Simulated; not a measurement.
Rocksalt CsBr, relaxed with r2SCAN. The symmetry is Fm-3m (No. 225, cubic); conventional cell a = 7.314 Å, 48.91 Å³ an atom. Cs is surrounded by 6 Br at 3.66 Å; Br is surrounded by 6 Cs at 3.66 Å.

The axes x, y and z are those of this cell:
```
Cs Br
1.0
     0.00000    3.65696    3.65696
     3.65696    0.00000    3.65696
     3.65696    3.65696    0.00000
Cs Br
1 1
Direct
  0.00000 0.00000 0.00000
  0.50000 0.50000 0.50000
```

Unstrained: The PBE gap is direct at Γ: 4.349 eV. r2SCAN gives a direct gap of 4.908 eV at Γ. With HSE06 the gap is 5.468 eV and direct, at Γ. Meshes: PBE 6×6×6, r2SCAN 6×6×6, HSE06 4×4×4. Strains are changes of length per length. After each strain the atoms were relaxed again with r2SCAN within the symmetry that the strain leaves, so tilts or polar shifts that break it weren't tested; points keep the names that they have in the unstrained zone. These are computed values for a spin-unpolarised cell that may be hypothetical; none is a measurement.

Task: Apply epitaxial -4.0 % in the xy plane, free normal strain +0.98 %. How far does the gap move, against the unstrained cell?

Result: PBE: the gap goes from 4.349 to 4.476 eV (+0.127 eV); it turns from direct (Γ) to indirect (X → Γ); least and direct gap lie within 0.04 eV, so its kind isn't settled; with r2SCAN the top three valence levels at Γ, degenerate before, become 2+1 from the top over 107 meV. r2SCAN: the gap goes from 4.908 to 5.029 eV (+0.121 eV); it turns from direct (Γ) to indirect (X → Γ); least and direct gap lie within 0.04 eV, so its kind isn't settled. HSE06: the gap goes from 5.468 to 5.602 eV (+0.134 eV); it turns from direct (Γ) to indirect (X → Γ); least and direct gap lie within 0.04 eV, so its kind isn't settled. The r2SCAN energy rises by 19.3 meV an atom.

Task: Apply uniaxial +1.5 % along z, other directions held. How far does the gap move, against the unstrained cell?

Result: PBE: the gap goes from 4.349 to 4.304 eV (-0.045 eV); with r2SCAN the top three valence levels at Γ, degenerate before, become 2+1 from the top over 23 meV. r2SCAN: the gap goes from 4.908 to 4.862 eV (-0.046 eV). HSE06: the gap goes from 5.468 to 5.419 eV (-0.049 eV). The r2SCAN energy rises by 0.9 meV an atom.

Task: Estimate what isotropic +1.0 % on every length does to the gap.

Result: PBE: the gap goes from 4.349 to 4.275 eV (-0.074 eV). r2SCAN: the gap goes from 4.908 to 4.834 eV (-0.074 eV). HSE06: the gap goes from 5.468 to 5.388 eV (-0.080 eV). The r2SCAN energy rises by 1.5 meV an atom.

Task: Apply epitaxial +4.0 % in the xy plane, free normal strain -0.94 %. How far does the gap move, against the unstrained cell?

Result: PBE: the gap goes from 4.349 to 4.133 eV (-0.216 eV); with r2SCAN the top three valence levels at Γ, degenerate before, become 1+2 from the top over 67 meV. r2SCAN: the gap goes from 4.908 to 4.687 eV (-0.221 eV). HSE06: the gap goes from 5.468 to 5.237 eV (-0.231 eV). The r2SCAN energy rises by 12.7 meV an atom.

Task: Apply isotropic +2.5 % on every length. How far does the gap move, against the unstrained cell?

Result: PBE: the gap goes from 4.349 to 4.169 eV (-0.180 eV). r2SCAN: the gap goes from 4.908 to 4.728 eV (-0.180 eV). HSE06: the gap goes from 5.468 to 5.274 eV (-0.194 eV). The r2SCAN energy rises by 9.1 meV an atom.

Spin-orbit coupling is left out.

The meshes of the hybrids are coarse, so their gaps aren't converged to the digits shown.

The splittings at Γ are without spin-orbit coupling, which regroups them where it is of like size or larger.

Wall times with 2 atoms in the input: PBE single point (6 runs), 2.9 to 8.5 s each; r2SCAN single point (6 runs), 6.6 to 18 s each; HSE06 single point (6 runs), 97 s to 4.7 min each. They ran on 2 threads (processor not recorded). Launch command: `dft run input.yaml --threads 2 --pin off --max-ram 2211MiB --backend cpu --events-out ev --progress --plain --runs-dir out`. Each time covers all that its run computed. The program was a development build.
